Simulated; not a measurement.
GdP in the rocksalt structure

Level of theory: DFT, PBE, scalar-relativistic, collinear spin; plane waves to 420 eV with PAW datasets, 10×10×10 k-mesh, Gaussian smearing of 0.05 eV. The datasets are the program's generated set soft_2.

```
Gd P
1.0
     0.00000    2.86627    2.86627
     2.86627    0.00000    2.86627
     2.86627    2.86627    0.00000
Gd P
1 1
Direct
  0.50000 0.50000 0.50000
  0.00000 0.00000 0.00000
```

The cell was built from a prototype; rock salt is the usual structure of such lanthanide and actinide compounds.

Magnetic state: ferromagnetic, site spin moments Gd 6.93; P -0.07 μB.

Problem. Which orbitals carry the states at the Fermi level, and how many states are there?

Solution. Within 0.1 eV of it: Gd 5d 51 %, P 3p 45 % (shares among the projected shells). The density of states at the Fermi level is about 0.16 states/eV per cell, averaged over 0.3 eV.

Density of states (tetrahedra, averaged over 0.4 eV; states/eV per cell of 2 atoms; energy in eV from the Fermi level; projections on Löwdin-orthogonalised atomic orbitals, summed over sites):

| E | total | Gd 4f up | Gd 4f down | P 3p | Gd 5d up | Gd 5d down |
| --- | --- | --- | --- | --- | --- | --- |
| -4.45 | 0.0 | 0.0 | 0.0 | 0.0 | 0.0 | 0.0 |
| -4.05 | 17.6 | 17.2 | 0.0 | 0.2 | 0.1 | 0.0 |
| -3.65 | 0.5 | 0.1 | 0.0 | 0.3 | 0.1 | 0.1 |
| -3.25 | 1.3 | 0.1 | 0.0 | 0.7 | 0.2 | 0.1 |
| -2.85 | 1.5 | 0.0 | 0.0 | 0.9 | 0.2 | 0.2 |
| -2.45 | 1.0 | 0.0 | 0.0 | 0.7 | 0.1 | 0.1 |
| -2.05 | 2.5 | 0.0 | 0.0 | 1.6 | 0.5 | 0.2 |
| -1.65 | 4.2 | 0.0 | 0.1 | 2.6 | 0.6 | 0.7 |
| -1.25 | 2.1 | 0.0 | 0.1 | 1.3 | 0.3 | 0.3 |
| -0.85 | 1.3 | 0.0 | 0.1 | 0.8 | 0.2 | 0.1 |
| -0.45 | 0.4 | 0.0 | 0.0 | 0.3 | 0.1 | 0.0 |
| -0.05 | 0.2 | 0.0 | 0.0 | 0.1 | 0.0 | 0.0 |
| 0.35 | 0.3 | 0.0 | 0.1 | 0.1 | 0.1 | 0.1 |
| 0.75 | 1.6 | 0.0 | 1.1 | 0.1 | 0.1 | 0.3 |
| 1.15 | 15.3 | 0.0 | 14.6 | 0.1 | 0.2 | 0.2 |
| 1.55 | 1.4 | 0.0 | 0.8 | 0.1 | 0.3 | 0.1 |
| 1.95 | 0.9 | 0.0 | 0.2 | 0.1 | 0.4 | 0.2 |
| 2.35 | 1.1 | 0.0 | 0.1 | 0.1 | 0.5 | 0.3 |
| 2.75 | 1.2 | 0.0 | 0.1 | 0.1 | 0.6 | 0.3 |
| 3.15 | 1.5 | 0.0 | 0.1 | 0.2 | 0.7 | 0.5 |
| 3.55 | 1.8 | 0.0 | 0.0 | 0.2 | 0.8 | 0.5 |
| 3.95 | 2.3 | 0.0 | 0.0 | 0.2 | 1.1 | 0.6 |
| 4.35 | 2.7 | 0.0 | 0.0 | 0.2 | 1.2 | 0.7 |
| 4.75 | 2.5 | 0.0 | 0.0 | 0.3 | 0.8 | 0.9 |
| 5.15 | 2.6 | 0.0 | 0.0 | 0.3 | 0.6 | 1.1 |
| 5.55 | 2.0 | 0.0 | 0.0 | 0.3 | 0.4 | 0.7 |
| 5.95 | 2.5 | 0.0 | 0.0 | 0.3 | 0.3 | 1.1 |

Formal charges Gd³⁺, P³⁻ leave Gd³⁺ with an open 4f⁷ shell. The run still finds no gap: within 0.1 eV of the Fermi level the projected states are 51 % Gd 5d, 45 % P 3p.

Hund's first rule gives Gd³⁺ with 7 f electrons 7 unpaired spins, a spin moment of 7 μB; the run has 6.93 μB on Gd (atomic spheres) and 7.11 f electrons on orthogonalised orbitals. The moment is close to the ion's, so in this run the shell is localised and nearly fully polarised.

Without a U the 4f levels of Gd lie too near the Fermi level, so their share of the states there, and what hangs on it, is overstated. No spin–orbit coupling, a notable omission for heavy elements. Site moments are of spin, integrated over atomic spheres.

Cost: the run behind this (2 atoms in its input, 2 SCF iterations) took 10 s of wall time on 2 threads of Intel Xeon Platinum 8488C (Sapphire Rapids), with a peak memory of 0.49 GiB. The command was `dft run input.yaml --threads 2 --pin off --max-ram 2662MiB --backend cpu --events-out ev --progress --plain --runs-dir out`. The host was shared, so the time is rough. The program was a development build.
